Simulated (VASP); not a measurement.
# YN in VASP: relaxation of the atoms with PBE+D3(BJ)

Aim: the relaxation of the atoms of YN with PBE+D3(BJ).

Program: VASP 6.6.1. These are calculated values, not measurements. Logs are shortened: lines on timing, memory, paths and dates and some standing lists are left out, and cuts for length are marked.

**1. Starting point**

The cell holds a slab with vacuum, 12 atoms: a = 3.441 Å, b = 3.441 Å, c = 26.166 Å, α = 90.00°, β = 90.00°, γ = 90.00°.

The cell was built by a generator and needn't be a form met in nature.

**2. Relaxation of the atoms, PBE+D3(BJ)**

File INCAR:

```
ALGO = Normal ; DIPOL = 0.5 0.5 0.500
EDIFF = 1E-6 ; EDIFFG = -0.01
ENCUT = 520 ; GGA = PE
IBRION = 2 ; IDIPOL = 3
ISIF = 2 ; ISMEAR = 0
IVDW = 12 ; KPAR = 4
LASPH = T ; LCHARG = F
LDIPOL = T ; LREAL = F
LWAVE = F ; NELM = 120
NSW = 90 ; PREC = Accurate
SIGMA = 0.03
```

File KPOINTS:

```
k-points
0
Gamma
  8 8 1
```

File POSCAR:

```
YN
1.0
    3.4409937400      0.0000000000      0.0000000000
    0.0000000000      3.4409937400      0.0000000000
    0.0000000000      0.0000000000     26.1657500000
Y N
6 6
Direct
    0.0000000000      0.0000000000      0.2675253000
    0.5000000000      0.5000000000      0.3605151800
    0.0000000000      0.0000000000      0.4535050600
    0.5000000000      0.5000000000      0.5464949400
    0.0000000000      0.0000000000      0.6394848200
    0.5000000000      0.5000000000      0.7324747000
    0.5000000000      0.5000000000      0.2675253000
    0.0000000000      0.0000000000      0.3605151800
    0.5000000000      0.5000000000      0.4535050600
    0.0000000000      0.0000000000      0.5464949400
    0.5000000000      0.5000000000      0.6394848200
    0.0000000000      0.0000000000      0.7324747000
```

Potentials or basis: VASP PAW PBE potentials, release 64 (Y_sv, N).

The run is started by

```sh
> cat potpaw_PBE.64/Y_sv/POTCAR potpaw_PBE.64/N/POTCAR > POTCAR
> mpirun -np 4 vasp_std > vasp.out
```

OUTCAR:

```text
EDIFF = 1E-6
   EDIFFG = -0.01
   ENCUT = 520
   GGA = PE
   IBRION = 2
   ISIF = 2
   ISMEAR = 0
   IVDW = 12
   LASPH = T
   LREAL = F
   NELM = 120
   NSW = 90
   PREC = Accurate
 IVDW          = 12

 ion  position               nearest neighbor table
   1  0.000  0.000  0.268-   8 2.43   7 2.43   7 2.43   7 2.43   7 2.43   2 3.44   2 3.44   2 3.44
                             2 3.44
   2  0.500  0.500  0.361-   7 2.43   9 2.43   8 2.43   8 2.43   8 2.43   8 2.43   3 3.44   3 3.44
                             1 3.44   3 3.44   1 3.44   1 3.44   3 3.44   1 3.44
   3  0.000  0.000  0.454-   8 2.43  10 2.43   9 2.43   9 2.43   9 2.43   9 2.43   2 3.44   2 3.44
                             2 3.44   2 3.44   4 3.44   4 3.44   4 3.44   4 3.44
   4  0.500  0.500  0.546-  11 2.43   9 2.43  10 2.43  10 2.43  10 2.43  10 2.43   5 3.44   5 3.44
                             5 3.44   5 3.44   3 3.44   3 3.44   3 3.44   3 3.44
   5  0.000  0.000  0.639-  10 2.43  12 2.43  11 2.43  11 2.43  11 2.43  11 2.43   6 3.44   6 3.44
                             4 3.44   6 3.44   4 3.44   4 3.44   6 3.44   4 3.44
   6  0.500  0.500  0.732-  11 2.43  12 2.43  12 2.43  12 2.43  12 2.43   5 3.44   5 3.44   5 3.44
                             5 3.44
   7  0.500  0.500  0.268-   2 2.43   1 2.43   1 2.43   1 2.43   1 2.43
   8  0.000  0.000  0.361-   1 2.43   3 2.43   2 2.43   2 2.43   2 2.43   2 2.43
   9  0.500  0.500  0.454-   2 2.43   4 2.43   3 2.43   3 2.43   3 2.43   3 2.43
  10  0.000  0.000  0.546-   5 2.43   3 2.43   4 2.43   4 2.43   4 2.43   4 2.43
  11  0.500  0.500  0.639-   4 2.43   6 2.43   5 2.43   5 2.43   5 2.43   5 2.43
  12  0.000  0.000  0.732-   5 2.43   6 2.43   6 2.43   6 2.43   6 2.43

  LATTYP: Found a simple tetragonal cell.
 ALAT       =     3.4409937400
 C/A-ratio  =     7.6041260104

  Lattice vectors:

 A1 = (   3.4409937400,   0.0000000000,   0.0000000000)
 A2 = (   0.0000000000,   3.4409937400,   0.0000000000)
 A3 = (   0.0000000000,   0.0000000000,  26.1657500000)

Analysis of symmetry for initial positions (statically):
=====================================================================
 Subroutine PRICEL returns:
 Original cell was already a primitive cell.

 Routine SETGRP: Setting up the symmetry group for a
 simple tetragonal supercell.

 Subroutine GETGRP returns: Found 16 space group operations
 (whereof  8 operations were pure point group operations)
 out of a pool of 16 trial point group operations.

The static configuration has the point symmetry C_4v.
 The point group associated with its full space group is D_4h.

Analysis of symmetry for dynamics (positions and initial velocities):
=====================================================================
 Subroutine PRICEL returns:
 Original cell was already a primitive cell.

 Routine SETGRP: Setting up the symmetry group for a
 simple tetragonal supercell.

 Subroutine GETGRP returns: Found 16 space group operations
 (whereof  8 operations were pure point group operations)
 out of a pool of 16 trial point group operations.

The dynamic configuration has the point symmetry C_4v.
 The point group associated with its full space group is D_4h.

 Subroutine INISYM returns: Found 16 space group operations
 (whereof  8 operations are pure point group operations),
 and found     1 'primitive' translations

----------------------------------------------------------------------------------------

                                     Primitive cell

  volume of cell :     309.8139

  direct lattice vectors                    reciprocal lattice vectors
     3.440993740  0.000000000  0.000000000     0.290613723  0.000000000  0.000000000
     0.000000000  3.440993740  0.000000000     0.000000000  0.290613723  0.000000000
     0.000000000  0.000000000 26.165750000     0.000000000  0.000000000  0.038217899

  length of vectors
     3.440993740  3.440993740 26.165750000     0.290613723  0.290613723  0.038217899

  position of ions in fractional coordinates (direct lattice)
     0.000000000  0.000000000  0.267525300
     0.500000000  0.500000000  0.360515180
     0.000000000  0.000000000  0.453505060
     0.500000000  0.500000000  0.546494940
     0.000000000  0.000000000  0.639484820
     0.500000000  0.500000000  0.732474700
     0.500000000  0.500000000  0.267525300
[... 51 lines left out ...]
  0.250000  0.000000  0.000000      4.000000
  0.375000  0.000000  0.000000      4.000000
  0.500000  0.000000  0.000000      2.000000
  0.125000  0.125000  0.000000      4.000000
  0.250000  0.125000  0.000000      8.000000
  0.375000  0.125000  0.000000      8.000000
  0.500000  0.125000  0.000000      4.000000
  0.250000  0.250000  0.000000      4.000000
  0.375000  0.250000  0.000000      8.000000
  0.500000  0.250000  0.000000      4.000000
  0.375000  0.375000  0.000000      4.000000
  0.500000  0.375000  0.000000      4.000000
  0.500000  0.500000  0.000000      1.000000
   k-points           NKPTS =     15   k-points in BZ     NKDIM =     15   number of bands    NBANDS=     57
   number of dos      NEDOS =    301   number of ions     NIONS =     12
   total plane-waves  NPLWV = 153664
   dimension x,y,z NGX =    28 NGY =   28 NGZ =  196
   dimension x,y,z NGXF=    56 NGYF=   56 NGZF=  392
   ions per type =               6   6
   NGX,Y,Z   is equivalent  to a cutoff of  13.53, 13.53, 12.45 a.u.
   NGXF,Y,Z  is equivalent  to a cutoff of  27.06, 27.06, 24.91 a.u.
 SYSTEM =  unknown system
   PREC   = accura    normal or accurate (medium, high low for compatibility)
   ISTART =      0    job   : 0-new  1-cont  2-samecut
   ICHARG =      2    charge: 1-file 2-atom 10-const
   ISPIN  =      1    spin polarized calculation?
   LNONCOLLINEAR =      F non collinear calculations
   LSORBIT =      F    spin-orbit coupling
   LASPH  =      T    aspherical Exc in radial PAW
   ENCUT  =  520.0 eV  38.22 Ry    6.18 a.u.   6.40  6.40 48.65*2*pi/ulx,y,z
   NELM   =    120;   NELMIN=  2; NELMDL= -5     # of ELM steps
   EDIFF  = 0.1E-05   stopping-criterion for ELM
   LREAL  =      F    real-space projection
   EDIFFG = -.1E-01   stopping-criterion for IOM
   NSW    =     90    number of steps for IOM
   IBRION =      2    ionic relax: 0-MD 1-quasi-New 2-CG
   NFREE  =      1    steps in history (QN), initial steepest desc. (CG)
   ISIF   =      2    stress and relaxation
   ISYM   =      2    0-nonsym 1-usesym 2-fastsym
   POTIM  = 0.5000    time-step for ionic-motion
   TEBEG  =    0.0;   TEEND  =   0.0 temperature during run
   PSTRESS=    0.0 pullay stress
   NELECT =      96.0000    total number of electrons
   NUPDOWN=      -1.0000    fix difference up-down
   EMIN   =  10.00;   EMAX   =-10.00  energy-range for DOS
   EFERMI =   0.00;   METHOD = LEGACY
   ISMEAR =     0;   SIGMA  =   0.03  broadening in eV -4-tet -1-fermi 0-gaus
   EFERMI_NEDOS =   21; number of points for ismear=-14 and -15
   IALGO  =     38    algorithm
   IMIX   =      4    mixing-type and parameters
     AMIX     =   0.40;   BMIX     =  1.00
     AMIX_MAG =   1.60;   BMIX_MAG =  1.00
  volume/ion in A,a.u.               =      25.82       174.23
  Fermi-wavevector in a.u.,A,eV,Ry     =   1.107809  2.093456 16.697627  1.227241
  Thomas-Fermi vector in A             =   2.244328
   LORBIT       =      0    0 simple, 1 ext, 2 COOP (PROOUT), +10 PAW based schemes
   GGA     = PE    functional components
   LHFCALC =     F    Hartree Fock is set to
   AEXX    =    0.0000 exact exchange contribution
   IVDW    =    12    specifies the selected vdW correction
   LEPSILON=     F    determine dielectric tensor
   LRPA    =     F    only Hartree local field effects (RPA)
 conjugate gradient relaxation of ions
 non-spin polarized calculation
 Gauss-broadening in eV      SIGMA  =   0.03
  energy-cutoff  :      520.00
  volume of cell :      309.81
 maximum number of plane-waves:      8364
 NGX is ok and might be reduce to    28
   NGX = 13   NGY = 13   NGZ = 97

--------------------------------------- Ionic step        1  -------------------------------------------

 number of electron      95.9999995 magnetization

 Free energy of the ion-electron system (eV)
  ---------------------------------------------------
  ext. energy  EPLUGINS =         0.00000000
  ---------------------------------------------------
  free energy    TOTEN  =      -107.86887930 eV

  energy without entropy =     -107.86884347  energy(sigma->0) =     -107.86886139

------------------------ aborting loop because EDIFF is reached ----------------------------------------

 Edisp (eV)   -3.28040

 E8    (eV) :    -1.5510
[... 135 lines left out ...]
  FREE ENERGIE OF THE ION-ELECTRON SYSTEM (eV)
  ---------------------------------------------------
  free  energy   TOTEN  =      -111.1979931565 eV

  energy  without entropy=     -111.1979931548  energy(sigma->0) =     -111.19799316

[... ionic steps 4 to 11 ...]

--------------------------------------- Ionic step       12  -------------------------------------------

 number of electron      95.9999988 magnetization

------------------------ aborting loop because EDIFF is reached ----------------------------------------
[... 89 lines left out ...]
  FREE ENERGIE OF THE ION-ELECTRON SYSTEM (eV)
  ---------------------------------------------------
  free  energy   TOTEN  =      -111.2058273778 eV

  energy  without entropy=     -111.2058270524  energy(sigma->0) =     -111.20582722

 dipolmoment           0.000000      0.000000      0.000000 electrons x Angstroem

--------------------------------------- Ionic step       14  -------------------------------------------

 number of electron      95.9999988 magnetization

 dipolmoment           0.000000      0.000000     -0.000000 electrons x Angstroem

 Free energy of the ion-electron system (eV)
  ---------------------------------------------------
  ext. energy  EPLUGINS =         0.00000000
  ---------------------------------------------------
  free energy    TOTEN  =      -107.90776119 eV

  energy without entropy =     -107.90776046  energy(sigma->0) =     -107.90776082

 E-fermi :   1.1121     XC(G=0):  -6.9224

 val. band max:        1.0312624065   @ k =   0.0000   0.0000   0.0000
 cond. band min:       1.1891430583   @ k =   0.0000   0.0000   0.0000
 fundamental gap:      0.1578806518
 Fermi energy:         1.1120589686

 k-point     1 :       0.0000    0.0000    0.0000
  band No.  band energies     occupation
      1     -40.1618      2.00000
      2     -40.1618      2.00000
      3     -39.8592      2.00000
      4     -39.7801      2.00000
      5     -39.6230      2.00000
      6     -39.6191      2.00000
[... 889 lines left out ...]
     56       5.1926      0.00000
     57       6.3327      0.00000

------------------------ aborting loop because EDIFF is reached ----------------------------------------

 vacuum level on the upper side and lower side of the slab       (xc-potential included)        -0.006        -0.006

 Edisp (eV)   -3.29827

 E8    (eV) :    -1.5596

  FORCE on cell =-STRESS in cart. coord.  units (eV):
  Direction    XX          YY          ZZ          XY          YZ          ZX
  --------------------------------------------------------------------------------------
  -------------------------------------------------------------------------------------
  Total      -3.12504    -3.12504    -0.20014     0.00000     0.00000    -0.00000
  in kB     -16.16086   -16.16086    -1.03500     0.00000     0.00000    -0.00000
  external pressure =      -11.12 kB  Pullay stress =        0.00 kB
[... 27 lines left out ...]
  FREE ENERGIE OF THE ION-ELECTRON SYSTEM (eV)
  ---------------------------------------------------
  free  energy   TOTEN  =      -111.2060297385 eV

  energy  without entropy=     -111.2060290051  energy(sigma->0) =     -111.20602937

 reached required accuracy - stopping structural energy minimisation

 vacuum level on the upper side and lower side of the slab         4.213         4.213
```

Wall time 12 min (4 MPI ranks of Intel Xeon Platinum 8559C (Emerald Rapids), shared host); peak memory 0.54 GiB.

What came out:

```
Free energy                  : -111.2060 eV
Energy gained by relaxing    : 4.7 meV/atom
Ionic steps                  : 14
Largest force after relaxing : 0.008 eV/Å
Band gap on the k mesh       : 0.16 eV, direct
Dispersion energy per atom   : -0.275 eV
```

Forces on the atoms (eV/Å):
```
Y    0.000  0.000  0.008
Y    0.000  0.000 -0.003
Y    0.000  0.000  0.006
Y    0.000  0.000 -0.006
Y    0.000  0.000  0.003
Y    0.000  0.000 -0.008
N    0.000  0.000  0.000
N    0.000  0.000 -0.002
N    0.000  0.000  0.002
N    0.000  0.000 -0.002
N    0.000  0.000  0.002
N    0.000  0.000  0.000
```

Step by step:
| step | energy change (eV) | largest force (eV/Å) | pressure (GPa) |
| --- | --- | --- | --- |
| 1 | 0.0000 | 0.4894 | -1.82 |
| 2 | -0.0309 | 0.2845 | -1.73 |
| 3 | -0.0487 | 0.2229 | -1.56 |
| 4 | -0.0534 | 0.0880 | -1.41 |
| 5 | -0.0534 | 0.0639 | -1.42 |
| 6 | -0.0541 | 0.0370 | -1.38 |
| 7 | -0.0544 | 0.0808 | -1.33 |
| 8 | -0.0548 | 0.0660 | -1.31 |
| 9 | -0.0556 | 0.0398 | -1.27 |
| 10 | -0.0559 | 0.0771 | -1.17 |
| 11 | -0.0560 | 0.0601 | -1.20 |
| 12 | -0.0564 | 0.0335 | -1.17 |
| 13 | -0.0565 | 0.0289 | -1.15 |
| 14 | -0.0568 | 0.0076 | -1.11 |

Final structure:
```
Y N
1.0
     3.44099    0.00000    0.00000
     0.00000    3.44099    0.00000
     0.00000    0.00000   26.16575
Y N
6 6
Direct
  0.00000 0.00000 0.26923
  0.50000 0.50000 0.36038
  0.00000 0.00000 0.45347
  0.50000 0.50000 0.54653
  0.00000 0.00000 0.63962
  0.50000 0.50000 0.73077
  0.50000 0.50000 0.27079
  0.00000 0.00000 0.35953
  0.50000 0.50000 0.45377
  0.00000 0.00000 0.54623
  0.50000 0.50000 0.64047
  0.00000 0.00000 0.72921
```
